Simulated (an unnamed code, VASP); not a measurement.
**One calculation of CdSe, two programs**

```xyz
2
Lattice="4.4025 0.0000 0.0000 -2.2012 3.8126 0.0000 0.0000 0.0000 28.0000" Properties=species:S:1:pos:R:3 pbc="T T T"
Cd    0.0000    2.5418   14.1735
Se    2.2012    1.2709   13.8265
```

The cell was built by a generator and needn't be a form met in nature.

Alike in both runs: functional PBE; dispersion D3(BJ); k mesh 9 × 9 × 1; occupations gaussian, width 0.02 eV; no spin polarisation.

The unnamed code relaxed the structure, and its values are those at the end. VASP's run is a single point on that final structure, the one shown.

|  | VASP | unnamed code |
| --- | --- | --- |
| version | VASP 6.6.1 | unnamed code |
| potentials or method | VASP PAW PBE potentials, release 64 (Cd, Se) | scalar-relativistic, plane waves, PAW |
| plane-wave cutoff (eV) | 520 | 420 |
| valence electrons in the cell | 18 | 36 |

|  | VASP | unnamed code | unnamed code less VASP |
| --- | --- | --- | --- |
| gap on the k mesh at the Fermi level (eV) | 1.27 | 1.27 | 0.000 |
| least direct gap on the mesh (eV) | 1.27 | 1.27 | 0.000 |
| rms of the force components (eV/Å) | 0.011 | 0.003 | -0.0080 |

The two sets of potentials don't hold the same shells in valence.

As with any semilocal functional, this PBE gap is likely too small.
